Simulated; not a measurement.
Theory: DFT PBE, scalar-relativistic, plane waves, PAW. Settings: cutoff 420 eV, Γ-centred meshes spaced at most about 0.3 Å⁻¹, and about 0.25 Å⁻¹ or finer for metals (2π included), Gaussian smearing. No spin polarisation.

Each guess is relaxed in cell and atoms at zero pressure, on a coarse mesh first where it starts far from rest and then on a converged one. The steps can't lower the symmetry of the start, but it can rise. Energies are static (0 K, no zero-point motion).

Two unrelaxed guesses for TePtSe₃:

A.

```xyz
5
Lattice="5.5166 0.0000 0.0000 0.0000 5.5166 0.0000 0.0000 0.0000 4.4887" Properties=species:S:1:pos:R:3 pbc="T T T"
Te    0.0000    0.0000    3.8697
Pt    2.7583    2.7583    1.0907
Se    0.0000    0.0000    1.9921
Se    0.0000    2.7583    0.4691
Se    2.7583    0.0000    0.4691
```

B.

```xyz
5
Lattice="5.2532 0.0000 0.0000 0.0000 5.2532 0.0000 0.0000 0.0000 5.2532" Properties=species:S:1:pos:R:3 pbc="T T T"
Te    2.6266    2.6266    2.6266
Pt    0.0000    0.0000    0.0000
Se    2.6266    0.0000    0.0000
Se    0.0000    2.6266    0.0000
Se    0.0000    0.0000    2.6266
```

Question: Do they relax into the same structure? If not, which is lower?

Answer: No. A ends lower, by 189 meV/atom. A: P4mm at 27.3 Å³/atom → P4mm at 32.4 Å³/atom; B: Pm-3m at 29.0 Å³/atom → Pm-3m (cubic perovskite type) at 24.5 Å³/atom. Counting Se atoms around Pt and Te (those within 1.25 times the shortest such distance or 1.15 times the sum of covalent radii; a plus sign parts nearer from farther groups; the shortest distance is added where it is long for a bond), the end of A has Te 1+4, Pt 4 and the end of B has Te 12 from 3.5 Å, Pt 6. End of A. Conventional cell: a = 4.952 Å, c = 6.600 Å. Te is surrounded by 1 Se at 2.41 Å and 4 Se at 2.88 Å; Pt has 4 Se at 2.51 Å; Se on a site of symmetry 4mm has 1 Te at 2.41 Å; 1 more site not described. End of B. Conventional cell: a = 4.969 Å. Around Te lie 12 Se at 3.51 Å; around Pt lie 6 Se at 2.48 Å; Se has 2 Pt at 2.48 Å, 4 Te at 3.51 Å and 8 Se at 3.51 Å.

Ends held by symmetry can be saddle points. Even the lowest of the cells shown lies +0.21 eV/atom against the elements. Weakly bound directions are ill-defined at this level, which has no dispersion term (P4mm), and this can change margins and order among such cells. Spin–orbit coupling, which can matter for Pt and Te, is left out. Some candidate types were left out of the draw beforehand, so a known form may be missing.
